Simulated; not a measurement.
**Run, Cs2Pd3Se4**

input.yaml

```yaml
crystal:
  lattice:
    - [3.261588, -0.030305, 5.43375]
    - [3.396826, -7.444597, -0.039121]
    - [3.338873, -0.056163, -5.477884]
  atoms:
    - { symbol: Se, position: [0.5785, 0.217371, 0.197823] }
    - { symbol: Se, position: [0.259251, 0.199862, 0.505414] }
    - { symbol: Se, position: [0.460975, 0.809671, 0.796787] }
    - { symbol: Se, position: [0.772888, 0.763899, 0.426546] }
    - { symbol: Cs, position: [0.158662, 0.670031, 0.128599] }
    - { symbol: Cs, position: [0.836091, 0.359151, 0.865491] }
    - { symbol: Pd, position: [0.522354, 0.9396, 0.530613], spin: 1.0 }
    - { symbol: Pd, position: [0.003829, 0.009413, 0.524673], spin: 1.0 }
    - { symbol: Pd, position: [0.493207, 0.001881, 0.952355], spin: 1.0 }
kpoints:
  mp_grid: { grid: [4, 3, 4], shift: [0.5, 0.5, 0.5] }
magnetization:
  spin_polarized: true
scf:
  occupations: { method: fermi_dirac, width: 0.0116 }
  lower_state_search: "off"
  max_iter: 200
hamiltonian:
  pseudopotentials: { kind: paw }
  xc: pbe
basis:
  ecutwfc: 420
  fft_grid_basis: typed
output:
  forces: true
  stress: true
  eigenvalues: true
  bader: true
  populations: true
  elf: true
  write_potential: true
  volumetric_format: npy
  dos:
    e_range: [-12, 8]
    de: 0.05
    projected: { site_lists: { Cs: [Cs], Pd: [Pd], Se: [Se] } }
checkpoint:
  read: saved_state
```

The run starts from an earlier solution of this cell. The state carries no moments; the state need not be the lowest.

Excerpt of what it printed:

```
Pseudopotentials: kind: paw
Pseudopotential: Se, paw, valence charge 16, recommended cutoff 420 eV (normal), Se.paw
Pseudopotential: Cs, paw, valence charge 9, recommended cutoff 420 eV (normal), Cs.paw
Pseudopotential: Pd, paw, valence charge 18, recommended cutoff 420 eV (normal), Pd.paw
Functional definition: PBE
  exchange = pbe_x(kappa = kappa, mu = beta*pi^2/3)
  correlation = pbe_c(beta = beta)
Crystal: 9 atoms, lattice volume = 266.470 Å³
Basis set: ecut = 420 eV, 5211 PW (Γ), exchange–correlation on 90×120×90 points (8 copies of the dense FFT grid, shifted against one another)
Bands: 84, of which v1, the nominal top of the filled ones, is band 68 counted from 1 (67 counted from 0)
Symmetry: 1 space group operations
Space group: P1 (ITA 1), of the structure as read, at distance tolerance 6.4e-5 Å
Magnetic group: BNS 1.1 (UNI 1), of the structure as read, at distance tolerance 6.4e-5 Å
k-points: 24 of 48 (time reversal used)
Initial density: read from a saved state, or passed on in memory by an earlier SCF of this step, an earlier step, the calling program or the single point that the run made first
Starting moments: Σ|m| = 3 μB on 3 of 9 sites; this step starts from the density that it was given
Functional: x = pbe(κ = 0.804, μ = 0.2195), c = pbe(β = 0.0667)
SCF iter   1: F=—  Δρ=4.42e-3  dr2=1.55e-2  dr2_m=3.28e-4  M=0.000 μB ∫|m|=0.006 μB
SCF iter   2: F=—  Δρ=3.13e-3  dr2=6.87e-3  dr2_m=1.61e-4  M=0.000 μB ∫|m|=0.004 μB
SCF iter   3: F=—  Δρ=7.99e-4  dr2=5.36e-4  dr2_m=7.88e-5  M=0.000 μB ∫|m|=0.003 μB
SCF iter   4: F=—  Δρ=1.66e-4  dr2=8.05e-5  dr2_m=3.88e-5  M=0.000 μB ∫|m|=0.002 μB
SCF iter   5: F=—  Δρ=9.93e-5  dr2=2.04e-5  dr2_m=1.91e-5  M=0.000 μB ∫|m|=0.002 μB
SCF iter   6: F=—  Δρ=6.55e-5  dr2=5.87e-6  dr2_m=9.46e-6  M=0.000 μB ∫|m|=0.001 μB
SCF iter   7: F=—  Δρ=4.55e-5  dr2=1.95e-6  dr2_m=4.68e-6  M=0.000 μB ∫|m|=0.001 μB
SCF iter   8: F=—  Δρ=3.22e-5  dr2=1.38e-6  dr2_m=2.32e-6  M=0.000 μB ∫|m|=0.001 μB
SCF iter   9: F=—  Δρ=3.18e-6  dr2=2.24e-7  dr2_m=4.65e-9  M=0.000 μB ∫|m|=0.000 μB
SCF iter  10: F=—  Δρ=3.10e-6  dr2=1.57e-7  dr2_m=3.39e-10  M=0.000 μB ∫|m|=0.000 μB
SCF iter  11: F=-54139.3807 eV  Δρ=1.12e-6  dr2=1.69e-8  dr2_m=3.90e-10  M=0.000 μB ∫|m|=0.000 μB
SCF iter  12: F=-54139.3807 eV  Δρ=4.45e-7  dr2=2.53e-9  dr2_m=1.11e-10  M=0.000 μB ∫|m|=0.000 μB
Magnetization: 0.0000 μB (68.0000 up, 68.0000 down)
Absolute magnetization: 0.0000 μB (∫|ρ↑−ρ↓|, with the PAW one-centre terms)
Spin contamination: 0.0000 ħ² per cell (⟨S²⟩ above its minimum at these occupations)
Per-site moments (μB) at R_I (Å): [(4.483e-7, 0.9867), (-3.643e-8, 0.9600), (1.103e-7, 0.8417), (2.253e-7, 0.9656), (-1.803e-7, 1.4942), (-9.780e-10, 1.3970), (2.945e-7, 0.8417), (6.882e-7, 0.9867), (9.138e-7, 0.8430)]
Free energy (F): -54139.3807 eV
Harris-Foulkes:  -54139.3807 eV  (|F-HF|=6.98e-9)
Internal energy: -54139.3807 eV  (E = F + TS)
E sigma→0 (E₀):  -54139.3807 eV
Fermi energy:    8.4573 eV
--- Per-component energies (eV) ---
  E_band       = -2654.0657
  E_kinetic    = 2318.6463
  E_local      = -26626.5357  (includes V_loc(G=0)·N_el)
  E_nonlocal   = -1667.2964
  E_hartree    = 12385.0934
  E_xc         = -1277.6116
  E_vxc        = -1288.6229  (∫ρ·V_xc dr)
  E_paw        = -29033.6022  (= ΣΔE_a)
  E_vpaw       = -160.4413  (= ΣTr[D̂ρ^β])
  E_aug_tail   = -0.0018  (compensation charges beyond the density's cutoff)
  E_ewald      = -10238.0727
  E_smearing   =  0.0000  (= −TS)
--- Stress (GPa, compression-positive) ---
        5.4392      -2.2635      -3.0135
       -2.2635      10.1276       0.9480
       -3.0135       0.9480      11.3409
  P = ⅓ Tr σ = 8.9692 GPa (89.692 kbar)
--- Löwdin populations: 9 sites ---
  site symbol       q [e]    m [muB]
     0     Se     16.8515     0.0000
     1     Se     16.6499     0.0000
     2     Se     16.4119     0.0000
     3     Se     16.8219     0.0000
     4     Cs      8.3506     0.0000
     5     Cs      8.3178     0.0000
     6     Pd     17.1876     0.0000
     7     Pd     17.2495     0.0000
     8     Pd     17.2061     0.0000
  spilling = 0.0070 (of n_electrons = 136.0000)
```

Total energies depend on the potentials used, so only differences within one code and one set of settings carry meaning.

Origin: a cell with some sites substituted, so it need not be a known compound. Caveats: atoms or cell far from equilibrium.

Cost: the run behind this (9 atoms in its input) needed 1.7 min of wall time on 2 threads (processor not recorded). The program was a development build.
